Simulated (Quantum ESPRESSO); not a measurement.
# H on top sites of RuAl(110): a series in the coverage, part 5 of 10

What law, if any, do the results for H on top sites of RuAl(110) follow against the coverage?

Quantum ESPRESSO 7.5; plane-wave DFT, PBE, GBRV ultrasoft pseudopotentials.

So far. Step 6 (Ground state, 0 ML): The vacuum levels are read from the outermost 0.7 Å of the cell on either side. Step 6 (Ground state, 0 ML): Inside the slab this potential holds the local part of the pseudopotentials, which can be repulsive at the nuclei; only its value in the vacuum has a meaning of its own.

The structure was built from a prototype and need not be the compound's stable phase.

### Step 7. Relaxing the ions, 0.1667 ML

System of this step: RuAl(110), 3 layers, 6 sites a cell, 1 H on top sites. The cell holds 37 atoms: 18 Ru, 18 Al and 1 H. Its edges and angles: a = 9.012 Å, b = 8.494 Å, c = 20.085 Å, α = 90.0°, β = 90.0°, γ = 90.0°. It derives from RuAl. Vacuum lies along c.

Input file m1.relax.in:

```
&control
  prefix = 'm1.relax'
  outdir = './out'
  pseudo_dir = './pseudo'
  nstep = 70
  forc_conv_thr = 0.0015
  calculation = 'relax'
/
&system
  ibrav = 0
  nat = 37
  ntyp = 3
  ecutwfc = 40
  ecutrho = 200
  occupations = 'smearing'
  smearing = 'mv'
  degauss = 0.02
/
&electrons
  conv_thr = 1e-07
  mixing_beta = 0.3
  electron_maxstep = 120
  mixing_mode = 'local-TF'
/
&ions
/
ATOMIC_SPECIES
  Ru  101.0700  ru_pbe_v1.2.uspp.F.UPF
  Al  26.9815  al_pbe_v1.uspp.F.UPF
  H   1.0080  h_pbe_v1.4.uspp.F.UPF
CELL_PARAMETERS angstrom
  9.01194874200000 0.00000000000000 0.00000000000000
  0.00000000000000 8.49361459400000 0.00000000000000
  0.00000000000000 0.00000000000000 20.08508896083147
ATOMIC_POSITIONS crystal
  Ru  0.000000000000 0.000000000000 0.350026277322 0 0 0
  Ru  0.000000000000 0.500000000000 0.350026277322 0 0 0
  Ru  0.333333333300 0.000000000000 0.350026277322 0 0 0
  Ru  0.333333333300 0.500000000000 0.350026277322 0 0 0
  Ru  0.666666666700 0.000000000000 0.350026277322 0 0 0
  Ru  0.666666666700 0.500000000000 0.350026277322 0 0 0
  Al  0.166666666700 0.250000000000 0.350026277322 0 0 0
  Al  0.166666666700 0.750000000000 0.350026277322 0 0 0
  Al  0.500000000000 0.250000000000 0.350026277322 0 0 0
  Al  0.500000000000 0.750000000000 0.350026277322 0 0 0
  Al  0.833333333300 0.250000000000 0.350026277322 0 0 0
  Al  0.833333333300 0.750000000000 0.350026277322 0 0 0
  Ru  0.000000000000 0.250000000000 0.455746677796 0 0 0
  Ru  0.000000000000 0.750000000000 0.455746677796 0 0 0
  Ru  0.333333333300 0.250000000000 0.455746677796 0 0 0
  Ru  0.333333333300 0.750000000000 0.455746677796 0 0 0
  Ru  0.666666666700 0.250000000000 0.455746677796 0 0 0
  Ru  0.666666666700 0.750000000000 0.455746677796 0 0 0
  Al  0.166666666700 0.000000000000 0.455746677796 0 0 0
  Al  0.166666666700 0.500000000000 0.455746677796 0 0 0
  Al  0.500000000000 0.000000000000 0.455746677796 0 0 0
  Al  0.500000000000 0.500000000000 0.455746677796 0 0 0
  Al  0.833333333300 0.000000000000 0.455746677796 0 0 0
  Al  0.833333333300 0.500000000000 0.455746677796 0 0 0
  Ru  0.000000000000 0.000000000000 0.561467078270
  Ru  0.000000000000 0.500000000000 0.561467078270
  Ru  0.333333333300 0.000000000000 0.561467078270
  Ru  0.333333333300 0.500000000000 0.561467078270
  Ru  0.666666666700 0.000000000000 0.561467078270
  Ru  0.666666666700 0.500000000000 0.561467078270
  Al  0.166666666700 0.250000000000 0.561467078270
  Al  0.166666666700 0.750000000000 0.561467078270
  Al  0.500000000000 0.250000000000 0.561467078270
  Al  0.500000000000 0.750000000000 0.561467078270
  Al  0.833333333300 0.250000000000 0.561467078270
  Al  0.833333333300 0.750000000000 0.561467078270
  H   0.000000000000 0.000000000000 0.649973722678
K_POINTS automatic
  3 3 1 0 0 0
```

Started as:

```
$ OMP_NUM_THREADS=1 mpirun -n 16 pw.x -nk 1 -in m1.relax.in > m1.relax.out
```

Output:

```text
[banner, memory and clock lines left out]
Program PWSCF v.7.5 starts
[...]
Message from routine setup:
[...]
number of electrons       =       343.00
     number of Kohn-Sham states=          206
     kinetic-energy cutoff     =      40.0000  Ry
     charge density cutoff     =     200.0000  Ry
[...]
number of k points=     4  Marzari-Vanderbilt smearing, width (Ry)=  0.0200
[...]
Dense  grid:   495575 G-vectors     FFT dimensions: (  80,  75, 180)
[...]
negative rho (up, down):  1.412E+00 0.000E+00
     Starting wfcs are  307 randomized atomic wfcs
[...]
negative rho (up, down):  1.373E+00 0.000E+00
[...]
estimated scf accuracy    <      44.80785528 Ry
[...]
negative rho (up, down):  1.340E+00 0.000E+00
[...]
estimated scf accuracy    <      18.22177198 Ry
[...]
negative rho (up, down):  1.347E+00 0.000E+00
[...]
estimated scf accuracy    <       2.22003467 Ry
[...]
negative rho (up, down):  1.354E+00 0.000E+00
[...]
estimated scf accuracy    <       0.39697994 Ry
[...]
negative rho (up, down):  1.371E+00 0.000E+00
[...]
estimated scf accuracy    <       0.16988448 Ry
[...]
negative rho (up, down):  1.375E+00 0.000E+00
[...]
estimated scf accuracy    <       0.03062429 Ry
[...]
negative rho (up, down):  1.375E+00 0.000E+00
[...]
estimated scf accuracy    <       0.01273378 Ry
[...]
negative rho (up, down):  1.377E+00 0.000E+00
[...]
estimated scf accuracy    <       0.00397112 Ry
[...]
negative rho (up, down):  1.375E+00 0.000E+00
[...]
estimated scf accuracy    <       0.00197704 Ry
[...]
negative rho (up, down):  1.371E+00 0.000E+00
[...]
estimated scf accuracy    <       0.00100088 Ry
[...]
negative rho (up, down):  1.370E+00 0.000E+00
[...]
estimated scf accuracy    <       0.00033974 Ry
[...]
negative rho (up, down):  1.371E+00 0.000E+00
[...]
estimated scf accuracy    <       0.00021706 Ry
[...]
negative rho (up, down):  1.372E+00 0.000E+00
[...]
estimated scf accuracy    <       0.00006313 Ry
[...]
negative rho (up, down):  1.372E+00 0.000E+00
[...]
estimated scf accuracy    <       0.00002061 Ry
[...]
negative rho (up, down):  1.373E+00 0.000E+00
[...]
estimated scf accuracy    <       0.00000801 Ry
[...]
negative rho (up, down):  1.373E+00 0.000E+00
[...]
estimated scf accuracy    <       0.00000102 Ry
[...]
negative rho (up, down):  1.373E+00 0.000E+00
[...]
estimated scf accuracy    <       0.00000033 Ry
[...]
negative rho (up, down):  1.373E+00 0.000E+00
[...]
estimated scf accuracy    <       0.00000011 Ry
[...]
negative rho (up, down):  1.373E+00 0.000E+00
[...]
the Fermi energy is     1.8827 ev
!    total energy              =   -3618.67041177 Ry
     estimated scf accuracy    <       0.00000002 Ry
     smearing contrib. (-TS)   =       0.02313515 Ry
     internal energy E=F+TS    =   -3618.69354692 Ry
[...]
one-electron contribution =  -17671.34806205 Ry
     hartree contribution      =    8847.88975370 Ry
     xc contribution           =    -545.39404336 Ry
     ewald contribution        =    5750.15880479 Ry
     convergence has been achieved in  19 iterations
     negative rho (up, down):  1.373E+00 0.000E+00
[...]
Total force =     0.076203     Total SCF correction =     0.000122
[...]
negative rho (up, down):  1.370E+00 0.000E+00
[...]
negative rho (up, down):  1.370E+00 0.000E+00
[...]
estimated scf accuracy    <       0.00240288 Ry
[...]
negative rho (up, down):  1.370E+00 0.000E+00
[...]
estimated scf accuracy    <       0.00073956 Ry
[...]
negative rho (up, down):  1.370E+00 0.000E+00
[...]
estimated scf accuracy    <       0.00034026 Ry
[...]
negative rho (up, down):  1.370E+00 0.000E+00
[...]
estimated scf accuracy    <       0.00003187 Ry
[...]
negative rho (up, down):  1.370E+00 0.000E+00
[...]
estimated scf accuracy    <       0.00000452 Ry
[...]
negative rho (up, down):  1.370E+00 0.000E+00
[...]
estimated scf accuracy    <       0.00000199 Ry
[...]
negative rho (up, down):  1.370E+00 0.000E+00
[...]
estimated scf accuracy    <       0.00000045 Ry
[...]
negative rho (up, down):  1.370E+00 0.000E+00
[...]
estimated scf accuracy    <       0.00000021 Ry
[...]
negative rho (up, down):  1.370E+00 0.000E+00
[...]
the Fermi energy is     1.8820 ev
!    total energy              =   -3618.67529881 Ry
     estimated scf accuracy    <       0.00000010 Ry
     smearing contrib. (-TS)   =       0.02310432 Ry
     internal energy E=F+TS    =   -3618.69840313 Ry
[...]
one-electron contribution =  -17675.70509493 Ry
     hartree contribution      =    8850.08461381 Ry
     xc contribution           =    -545.41695560 Ry
     ewald contribution        =    5752.33903359 Ry
     convergence has been achieved in   9 iterations
     negative rho (up, down):  1.370E+00 0.000E+00
[...]
Total force =     0.051922     Total SCF correction =     0.001006
[...]
negative rho (up, down):  1.371E+00 0.000E+00
[...]
negative rho (up, down):  1.371E+00 0.000E+00
[...]
estimated scf accuracy    <       0.00499190 Ry
[...]
negative rho (up, down):  1.371E+00 0.000E+00
[...]
estimated scf accuracy    <       0.00096869 Ry
[...]
negative rho (up, down):  1.371E+00 0.000E+00
[...]
estimated scf accuracy    <       0.00063194 Ry
[...]
negative rho (up, down):  1.371E+00 0.000E+00
[...]
estimated scf accuracy    <       0.00008490 Ry
[...]
negative rho (up, down):  1.371E+00 0.000E+00
[...]
estimated scf accuracy    <       0.00000911 Ry
[...]
negative rho (up, down):  1.371E+00 0.000E+00
[...]
estimated scf accuracy    <       0.00000443 Ry
[...]
negative rho (up, down):  1.371E+00 0.000E+00
[...]
estimated scf accuracy    <       0.00000187 Ry
[...]
negative rho (up, down):  1.371E+00 0.000E+00
[...]
estimated scf accuracy    <       0.00000099 Ry
[...]
negative rho (up, down):  1.371E+00 0.000E+00
[...]
estimated scf accuracy    <       0.00000042 Ry
[...]
negative rho (up, down):  1.371E+00 0.000E+00
[...]
estimated scf accuracy    <       0.00000010 Ry
[...]
negative rho (up, down):  1.371E+00 0.000E+00
[...]
estimated scf accuracy    <       0.00000004 Ry
[...]
negative rho (up, down):  1.371E+00 0.000E+00
[...]
the Fermi energy is     1.8832 ev
!    total energy              =   -3618.67834363 Ry
     estimated scf accuracy    <       0.00000002 Ry
     smearing contrib. (-TS)   =       0.02300780 Ry
     internal energy E=F+TS    =   -3618.70135143 Ry
[...]
one-electron contribution =  -17685.61340643 Ry
     hartree contribution      =    8855.04150214 Ry
     xc contribution           =    -545.44747515 Ry
     ewald contribution        =    5757.31802801 Ry
     convergence has been achieved in  12 iterations
     negative rho (up, down):  1.371E+00 0.000E+00
[...]
Total force =     0.026686     Total SCF correction =     0.000238
[...]
negative rho (up, down):  1.368E+00 0.000E+00
[...]
negative rho (up, down):  1.368E+00 0.000E+00
[...]
estimated scf accuracy    <       0.01922909 Ry
[...]
negative rho (up, down):  1.368E+00 0.000E+00
[...]
estimated scf accuracy    <       0.00231477 Ry
[...]
negative rho (up, down):  1.368E+00 0.000E+00
[...]
estimated scf accuracy    <       0.00177588 Ry
[...]
negative rho (up, down):  1.368E+00 0.000E+00
[...]
estimated scf accuracy    <       0.00034204 Ry
[...]
negative rho (up, down):  1.368E+00 0.000E+00
[...]
estimated scf accuracy    <       0.00002509 Ry
[...]
negative rho (up, down):  1.368E+00 0.000E+00
[...]
estimated scf accuracy    <       0.00001367 Ry
[...]
negative rho (up, down):  1.368E+00 0.000E+00
[...]
estimated scf accuracy    <       0.00000654 Ry
[...]
negative rho (up, down):  1.368E+00 0.000E+00
[...]
estimated scf accuracy    <       0.00000272 Ry
[...]
negative rho (up, down):  1.368E+00 0.000E+00
[...]
estimated scf accuracy    <       0.00000105 Ry
[...]
negative rho (up, down):  1.368E+00 0.000E+00
[...]
estimated scf accuracy    <       0.00000032 Ry
[...]
negative rho (up, down):  1.368E+00 0.000E+00
[...]
estimated scf accuracy    <       0.00000013 Ry
[...]
negative rho (up, down):  1.368E+00 0.000E+00
[...]
estimated scf accuracy    <       0.00000006 Ry
[...]
negative rho (up, down):  1.368E+00 0.000E+00
[...]
estimated scf accuracy    <       0.00000005 Ry
[...]
negative rho (up, down):  1.368E+00 0.000E+00
[...]
estimated scf accuracy    <       0.00000003 Ry
[...]
negative rho (up, down):  1.368E+00 0.000E+00
[...]
the Fermi energy is     1.8845 ev
!    total energy              =   -3618.67946173 Ry
     estimated scf accuracy    <          5.4E-09 Ry
     smearing contrib. (-TS)   =       0.02286283 Ry
     internal energy E=F+TS    =   -3618.70232455 Ry
[...]
one-electron contribution =  -17704.88819977 Ry
     hartree contribution      =    8864.68841365 Ry
     xc contribution           =    -545.48658816 Ry
     ewald contribution        =    5766.98404974 Ry
     convergence has been achieved in  15 iterations
     negative rho (up, down):  1.368E+00 0.000E+00
[...]
Total force =     0.022890     Total SCF correction =     0.000095
[...]
negative rho (up, down):  1.367E+00 0.000E+00
[...]
negative rho (up, down):  1.367E+00 0.000E+00
[...]
estimated scf accuracy    <       0.01075633 Ry
[...]
negative rho (up, down):  1.367E+00 0.000E+00
[...]
estimated scf accuracy    <       0.00105256 Ry
[...]
negative rho (up, down):  1.367E+00 0.000E+00
[...]
estimated scf accuracy    <       0.00085647 Ry
[...]
negative rho (up, down):  1.367E+00 0.000E+00
[...]
estimated scf accuracy    <       0.00017800 Ry
[...]
negative rho (up, down):  1.367E+00 0.000E+00
[...]
estimated scf accuracy    <       0.00001193 Ry
[...]
negative rho (up, down):  1.367E+00 0.000E+00
[...]
estimated scf accuracy    <       0.00000693 Ry
[...]
negative rho (up, down):  1.367E+00 0.000E+00
[...]
estimated scf accuracy    <       0.00000299 Ry
[...]
negative rho (up, down):  1.367E+00 0.000E+00
[...]
estimated scf accuracy    <       0.00000094 Ry
[...]
negative rho (up, down):  1.367E+00 0.000E+00
[...]
estimated scf accuracy    <       0.00000039 Ry
[...]
negative rho (up, down):  1.367E+00 0.000E+00
[...]
estimated scf accuracy    <       0.00000014 Ry
[...]
negative rho (up, down):  1.367E+00 0.000E+00
[...]
estimated scf accuracy    <       0.00000005 Ry
[...]
negative rho (up, down):  1.368E+00 0.000E+00
[...]
estimated scf accuracy    <       0.00000003 Ry
[...]
negative rho (up, down):  1.368E+00 0.000E+00
[...]
estimated scf accuracy    <       0.00000001 Ry
[...]
negative rho (up, down):  1.368E+00 0.000E+00
[...]
negative rho (up, down):  1.356E+00 0.000E+00
[...]
estimated scf accuracy    <       0.00048502 Ry
[...]
negative rho (up, down):  1.356E+00 0.000E+00
[...]
estimated scf accuracy    <       0.00003613 Ry
[...]
negative rho (up, down):  1.356E+00 0.000E+00
[...]
estimated scf accuracy    <       0.00002087 Ry
[...]
negative rho (up, down):  1.356E+00 0.000E+00
[...]
estimated scf accuracy    <       0.00000952 Ry
[...]
negative rho (up, down):  1.356E+00 0.000E+00
[...]
estimated scf accuracy    <       0.00000328 Ry
[...]
negative rho (up, down):  1.357E+00 0.000E+00
[...]
estimated scf accuracy    <       0.00000125 Ry
[...]
negative rho (up, down):  1.357E+00 0.000E+00
[...]
estimated scf accuracy    <       0.00000047 Ry
[...]
negative rho (up, down):  1.357E+00 0.000E+00
[...]
estimated scf accuracy    <       0.00000020 Ry
[...]
negative rho (up, down):  1.357E+00 0.000E+00
[...]
estimated scf accuracy    <       0.00000009 Ry
[...]
negative rho (up, down):  1.357E+00 0.000E+00
[...]
estimated scf accuracy    <       0.00000005 Ry
[...]
negative rho (up, down):  1.357E+00 0.000E+00
[...]
estimated scf accuracy    <          7.0E-09 Ry
[...]
negative rho (up, down):  1.357E+00 0.000E+00
[...]
the Fermi energy is     1.8891 ev
!    total energy              =   -3618.68110096 Ry
     estimated scf accuracy    <          2.8E-09 Ry
     smearing contrib. (-TS)   =       0.02269563 Ry
     internal energy E=F+TS    =   -3618.70379659 Ry
[...]
one-electron contribution =  -17772.15546602 Ry
     hartree contribution      =    8898.36164933 Ry
     xc contribution           =    -545.56323545 Ry
     ewald contribution        =    5800.65325555 Ry
     convergence has been achieved in  15 iterations
     negative rho (up, down):  1.357E+00 0.000E+00
[...]
Total force =     0.006337     Total SCF correction =     0.000088
[...]
negative rho (up, down):  1.356E+00 0.000E+00
[...]
negative rho (up, down):  1.356E+00 0.000E+00
[...]
estimated scf accuracy    <       0.00449449 Ry
[...]
```

The job ended after 33 min (16 MPI ranks of Arm Neoverse V1, shared host; peak memory 4.2 GiB).

The steps of the relaxation:

```
step  energy less that of the first step (eV)  largest force (eV/Å)
   1                                   0.0000                1.3417
   2                                  -0.0665                0.9596
   3                                  -0.1079                0.4703
   4                                  -0.1231                0.4915
   5                                  -0.1297                0.4597
   6                                  -0.1352                0.3807
   7                                  -0.1410                0.2644
   8                                  -0.1454                0.0969
   9                                  -0.1465                0.0954
  10                                  -0.1473                0.0862
  11                                  -0.1482                0.0604
  12                                  -0.1490                0.0250
```

The atoms that moved most (Å):

```
atom      dx      dy      dz  length
 H37   0.000   0.000  -0.157   0.157
Ru27   0.013   0.000  -0.044   0.046
Ru29  -0.013   0.000  -0.044   0.046
Ru26   0.000   0.000  -0.045   0.045
Ru30   0.014   0.000  -0.040   0.043
Ru28  -0.014   0.000  -0.040   0.043
Al33   0.000   0.009  -0.035   0.036
Al34   0.000  -0.009  -0.035   0.036
```

The relaxation lowers the energy by 4 meV an atom. On the free atoms the largest force ends at 0.025 eV/Å.

Numbers from this step:

| Property | Result |
| --- | --- |
| free energy | -49234.6681 eV |
| Fermi energy | 1.893 eV |

(Continued in part 6 of 10.)

[Logs are printed without paths, hosts, clocks, repeated set-up lines and the standing remarks that a program may print on its own settings, such as how far it seeks lower states.]

[Hosts, paths, dates, database ids (printed as entryN), source tags and the programs' standing remarks are cut or masked in the printed files.]

[Maps of the electrostatic potential energy from the unnamed code leave out the sawtooth potential of an applied field or a dipole correction, so their vacuum need not be flat; planar profiles and work functions include it.]
